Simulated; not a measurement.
# Guessed and relaxed cells of InS4

Recipe of this trial structure of InS4: random cell by space group and Wyckoff sites (F-43m, No. 216). The dimensions are guesses.

start:

Space group F-43m (No. 216). a = 8.066 Å, b = 8.066 Å, c = 8.066 Å, α = 90.00°, β = 90.00°, γ = 90.00°
```
atom  site  symmetry       x       y       z
  In    4c      -43m  0.2500  0.2500  0.2500
   S   16e       .3m  0.1008  0.3992  0.1008
```

Method: DFT PBE, scalar-relativistic, plane waves, PAW. Cutoff 420 eV, Gaussian smearing, Γ-centred meshes. Cell and atoms relax first on a coarse mesh and then on a finer one. In between, the cell is made exact in the group found at 0.06 Å. In metals the finer mesh still leaves noise of several meV/atom or more. The steps can't lower the symmetry of their start. No spin polarisation.

end:

Space group F-43m (No. 216). a = 9.499 Å, b = 9.499 Å, c = 9.499 Å, α = 90.00°, β = 90.00°, γ = 90.00°
```csv
atom,site,symmetry,x,y,z
In,4c,-43m,0.2500,0.2500,0.2500
S,16e,.3m,0.5981,0.0981,0.9019
```

The symmetry stays F-43m (No. 216). The volume per atom grows by 63.3 %, from 26.2 to 42.9 Å³. The shortest distance goes from 2.08 Å (In–S) to 2.50 Å (In–S). The energy falls by about 1.3 eV/atom (the start's value is from the coarse mesh). The end is written in a standard setting, so origin, axes and order of atoms can differ from the start's.

- Volume per atom: 42.86 Å³
- Density: 1.88 g/cm³
- Energy over the elements: +0.80 eV/atom
- Gap on the 8×8×8 mesh of the 5-atom cell: 0 eV (a metal)

Formation energies are uncorrected and refer to the elements' standard structures at the same level. The separate elements lie lower, so it is unstable against them.

The last run used Gaussian smearing of 0.10 eV. An odd number of electrons in the primitive cell allows no gap without spin; a larger cell or a magnetic state could open one. The cell is a metal run without spin; a magnetic state may lie lower. The reference form of S is held partly by dispersion forces, which this level lacks. Symmetry constrained the relaxation, so the result can be a saddle point. In all, the 3 runs took 56 s on 1 thread of Arm Neoverse V2, on a shared host. Another cell of InS4 relaxed alike, in I4/m, lies 0.66 eV/atom lower, so this cell isn't the stable form at this level.
